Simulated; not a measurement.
Input and command of a calculation (plane waves; scalar-relativistic PAW potentials unless the input names others):

```yaml
crystal:
  lattice:
    - [4.4009061044, 0.0, 0.0]
    - [0.0, 4.4009061044, 0.0]
    - [0.0, 0.0, 8.100657544]
  atoms:
    - { symbol: Br, position: [0.0, 0.5, 0.0390906524] }
    - { symbol: Br, position: [0.5, 0.0, 0.9609093476] }
    - { symbol: "N", position: [0.0, 0.5, 0.6533513829], spin: 3.03 }
    - { symbol: "N", position: [0.5, 0.0, 0.3466486171], spin: 3.03 }
    - { symbol: O, position: [0.0, 0.0, 0.0] }
    - { symbol: O, position: [0.5, 0.5, 0.0] }
basis:
  ecutwfc: 420
kpoints:
  mp_grid: { grid: [8, 8, 6] }
hamiltonian:
  xc: pbesol
scf:
  occupations: { method: fermi_dirac, width: 2.0 }
  max_iter: 50
output:
  forces: true
  eigenvalues: true
  stress: true
magnetization:
  spin_polarized: true
```

```bash
dft run input.yaml --threads 1 --pin off --max-ram 2560MiB --backend cpu --events-out ev --progress --plain --runs-dir out
```

Abridged log:
```
Basis set: ecut = 420 eV, 3067 PW (Γ), exchange–correlation on 60×60×120 points (8 copies of the dense FFT grid, shifted against one another)
Bands: 88, of which v1, the nominal top of the filled ones, is band 18 counted from 1 (17 counted from 0)
Symmetry: 16 space group operations
k-points: 60 of 384
SCF iter   1: F=—  HF=-7354.405576 eV  |F-HF|=—  |Δ(HF+E_count)|=         —  Δρ=5.80e-2 (↑3.96e-2 ↓5.80e-2) dr2=9.76e0  dr2_m=2.33e0  M=2.927 μB ∫|m|=2.933 μB  β_m=0.30  ethr=3.10e-3  ⟨swp⟩=7.3  Hψ=47897  notcnv=0
SCF iter   2: F=—  HF=-7354.138331 eV  |F-HF|=—  |Δ(HF+E_count)|=   2.67e-1  Δρ=4.07e-2 (↑3.15e-2 ↓4.07e-2) dr2=2.78e0  dr2_m=1.75e0  M=2.484 μB ∫|m|=2.490 μB  β_m=0.30  ethr=3.10e-3  ⟨swp⟩=1.7  Hψ=14135  notcnv=0
spin-set hold released at iteration 2 (site moments show no strong build): the magnetisation degrees of freedom join the quasi-Newton model from the next iteration; the mixer history was kept
SCF iter   3: F=—  HF=-7355.113384 eV  |F-HF|=—  |Δ(HF+E_count)|=   9.75e-1  Δρ=5.13e-2 (↑5.13e-2 ↓1.99e-2) dr2=7.48e0  dr2_m=1.47e0  M=2.085 μB ∫|m|=2.087 μB  β_m=0.30  ethr=3.10e-3  ⟨swp⟩=1.0  Hψ=11540  notcnv=0
SCF iter   4: F=—  HF=-7355.111648 eV  |F-HF|=—  |Δ(HF+E_count)|=   1.74e-3  Δρ=2.81e-2 (↑2.10e-2 ↓2.81e-2) dr2=1.03e0  dr2_m=8.33e-1  M=1.741 μB ∫|m|=1.748 μB  β_m=0.13  ethr=3.10e-3  ⟨swp⟩=1.0  Hψ=11736  notcnv=0
SCF iter   5: F=—  HF=-7355.469580 eV  |F-HF|=—  |Δ(HF+E_count)|=   3.58e-1  Δρ=1.96e-2 (↑1.96e-2 ↓1.75e-2) dr2=4.14e-2  dr2_m=4.88e-1  M=1.320 μB ∫|m|=1.325 μB  β_m=0.20  ethr=2.86e-3  ⟨swp⟩=1.0  Hψ=11918  notcnv=0
SCF iter   6: F=—  HF=-7355.906006 eV  |F-HF|=—  |Δ(HF+E_count)|=   4.36e-1  Δρ=9.36e-3 (↑9.07e-3 ↓9.36e-3) dr2=1.04e-2  dr2_m=1.21e-1  M=0.638 μB ∫|m|=0.644 μB  β_m=0.42  ethr=1.15e-4  ⟨swp⟩=1.5  Hψ=11718  notcnv=0
SCF iter   7: F=—  HF=-7356.041546 eV  |F-HF|=—  |Δ(HF+E_count)|=   1.36e-1  Δρ=7.93e-4 (↑7.93e-4 ↓6.70e-4) dr2=1.19e-3  dr2_m=6.08e-4  M=-0.057 μB ∫|m|=0.057 μB  β_m=0.55  ethr=2.88e-5  ⟨swp⟩=2.0  Hψ=16232  notcnv=0
SCF iter   8: F=—  HF=-7356.042832 eV  |F-HF|=—  |Δ(HF+E_count)|=   1.29e-3  Δρ=2.50e-4 (↑2.50e-4 ↓2.45e-4) dr2=2.46e-5  dr2_m=8.00e-5  M=-0.020 μB ∫|m|=0.020 μB  β_m=0.68  ethr=3.32e-6  ⟨swp⟩=1.0  Hψ=10952  notcnv=0
SCF iter   9: F=—  HF=-7356.043000 eV  |F-HF|=—  |Δ(HF+E_count)|=   1.68e-4  Δρ=5.62e-5 (↑5.62e-5 ↓4.78e-5) dr2=1.61e-6  dr2_m=3.65e-6  M=-0.004 μB ∫|m|=0.004 μB  β_m=0.79  ethr=6.82e-8  ⟨swp⟩=2.1  Hψ=16289  notcnv=0
SCF iter  10: F=—  HF=-7356.043011 eV  |F-HF|=—  |Δ(HF+E_count)|=   1.03e-5  Δρ=1.06e-5 (↑8.35e-6 ↓1.06e-5) dr2=5.77e-7  dr2_m=8.30e-8  M=-0.001 μB ∫|m|=0.001 μB  β_m=0.75  ethr=4.48e-9  ⟨swp⟩=2.0  Hψ=16092  notcnv=0
SCF iter  11: F=—  HF=-7356.043011 eV  |F-HF|=—  |Δ(HF+E_count)|=   1.56e-7  Δρ=6.00e-6 (↑6.00e-6 ↓5.49e-6) dr2=2.23e-7  dr2_m=2.98e-9  M= 0.000 μB ∫|m|=0.000 μB  β_m=0.59  ethr=1.60e-9  ⟨swp⟩=1.5  Hψ=11694  notcnv=0
SCF iter  12: F=—  HF=-7356.043011 eV  |F-HF|=—  |Δ(HF+E_count)|=   4.04e-8  Δρ=2.00e-6 (↑1.56e-6 ↓2.00e-6) dr2=1.16e-8  dr2_m=1.39e-9  M= 0.000 μB ∫|m|=0.000 μB  β_m=0.60  ethr=2.78e-10  ⟨swp⟩=9.2  Hψ=37667  notcnv=0
SCF iter  13: F=—  HF=-7356.043011 eV  |F-HF|=—  |Δ(HF+E_count)|=   1.46e-9  Δρ=1.08e-6 (↑1.08e-6 ↓9.25e-7) dr2=1.17e-8  dr2_m=3.66e-10  M= 0.000 μB ∫|m|=0.000 μB  β_m=0.53  ethr=3.21e-11  ⟨swp⟩=2.0  Hψ=14089  notcnv=0
SCF iter  14: F=—  HF=-7356.043011 eV  |F-HF|=—  |Δ(HF+E_count)|=  4.61e-10  Δρ=3.31e-7 (↑3.14e-7 ↓3.31e-7) dr2=1.93e-10  dr2_m=1.28e-10  M=0.000 μB ∫|m|=0.000 μB  β_m=0.55  ethr=3.21e-11  ⟨swp⟩=2.0  Hψ=13271  notcnv=0
SCF iter  15: F=-7356.043011 eV  HF=-7356.043011 eV  |F-HF|=2.36e-11  |Δ(HF+E_count)|=  1.21e-10  Δρ=1.57e-7 (↑1.57e-7 ↓1.52e-7) dr2=2.31e-12  dr2_m=3.35e-11  M=0.000 μB ∫|m|=0.000 μB  ethr=1.00e-12  ⟨swp⟩=2.0  Hψ=11767  notcnv=0
SCF 1 converged in 15 iterations: F = -7356.043011 eV  dr2 = 2.31e-12
WARN: the starting moments were not kept: the SCF closed with an absolute magnetisation of 7.2e-6 μB, where they sum to 6.06 μB in size (2 sites). That is at most 0.1 of that sum. Measured as dr2_m measures the in/out step, that magnetisation stands 1.1e-11 eV from none, at or under the dr2_threshold of 1.0e-7 eV: it is no larger than a step whose dr2_m would equal this threshold. The system may hold no moment; this SCF shows only that its start led to no more than that. To try another start: raise the starting moments (crystal.atoms[].spin, magnetization.per_species, magnetization.initial_mag ...
SCF converged after 15 iterations
Magnetization: 0.0000 μB (18.0000 up, 18.0000 down)
Absolute magnetization: 0.0000 μB (∫|ρ↑−ρ↓|, with the PAW one-centre terms)
Spin contamination: 0.0000 ħ² per cell (⟨S²⟩ above its minimum at these occupations)
Per-site moments (μB) at R_I (Å): [(7.71691703e-8, 0.91703743), (7.71691703e-8, 0.91703743), (8.38890498e-8, 1.28895596), (8.38890498e-8, 1.28895596), (8.13125667e-7, 0.91703743), (8.13125667e-7, 0.91703743)]
Free energy (F): -7356.043011 eV
Harris-Foulkes:  -7356.043011 eV  (|F-HF|=2.36e-11)
Internal energy: -7315.928086 eV  (E = F + TS)
E sigma→0 (E₀):  -7335.985548 eV
Entropy (-TS):   -40.114925 eV (-6685.821 meV/atom)
Fermi energy:    0.065052 eV
--- Forces (eV/Å), atoms counted from 1 ---
  atom   1  Br     0.00000000     0.00000000     1.17760208
  atom   2  Br     0.00000000     0.00000000    -1.17760208
  atom   3  N      0.00000000     0.00000000    -0.00484558
  atom   4  N      0.00000000     0.00000000     0.00484558
  atom   5  O      0.00000000     0.00000000     0.00000000
  atom   6  O      0.00000000     0.00000000     0.00000000
--- Stress (GPa, compression-positive) ---
       16.034492       0.000000       0.000000
        0.000000      16.034492       0.000000
        0.000000       0.000000       1.108207
  P = ⅓ Tr σ = 11.0591 GPa (110.591 kbar)
```

Problem. Find the fault.

Solution. The fault is a smearing of electronvolts (scf.occupations: {"method": "gaussian", "width": 0.1} → {"method": "fermi_dirac", "width": 2.0}, the first being the value of the sound run). Setting it back cures it. The run converged all the same, with an energy at zero smearing 452 meV/atom below the reference's, pressure 11.06 GPa, largest force 1.178 eV/Å, no gap on the mesh, so convergence alone doesn't show that an input is right. A reference run on usual settings, whose relaxation ended at this geometry, converged, and the end of its own relaxation has pressure 0.01 GPa, largest force 0.000 eV/Å, no gap on the mesh.

It took 110 s on 1 thread of Arm Neoverse V2, on a shared host, peak memory 1.3 GiB.